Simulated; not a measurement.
One geometry, artificial TlPd3 built from the Cu3Au structure and then distorted, one atom being moved towards a neighbour, was computed with LDA (PW92), PBE and r2SCAN (all-electron, scalar-relativistic, no spin; LAPW for LDA (PW92), PBE, unfrozen PAW datasets for the rest). Occupations are Fermi–Dirac at 0.15 eV on a coarse k-mesh, 2×2×2 (half-step shift); the results hold for that mesh. For a metal, stress, forces and moments on so few k-points can be far from the converged ones.

```
Tl Pd
1.0
     4.13198   -0.02258   -0.01568
    -0.02258    3.98198   -0.18118
    -0.01568   -0.18118    4.11555
Tl Pd
1 3
Direct
  0.34738 0.05651 0.93856
  0.35565 0.50960 0.33399
  0.86195 0.03712 0.41976
  0.82231 0.57204 0.95931
```

That is 16.89 Å³ an atom; atoms are numbered as listed.

```json
{"run": "run 1", "pressure (GPa)": "17.67", "r.m.s. force (eV/Å)": "4.432", "force on Pd2 (eV/Å)": "-0.806 3.325 5.182"}
{"run": "run 2", "pressure (GPa)": "13.76", "r.m.s. force (eV/Å)": "4.256", "force on Pd2 (eV/Å)": "-0.791 3.196 4.955"}
{"run": "run 3", "pressure (GPa)": "5.06", "r.m.s. force (eV/Å)": "3.979", "force on Pd2 (eV/Å)": "-0.727 3.068 4.593"}
```

**Question.** Match the runs to the functionals.

**Answer.** run 1 is PBE, run 2 is r2SCAN, run 3 is LDA (PW92). In rising pressure: LDA (PW92), r2SCAN, PBE.
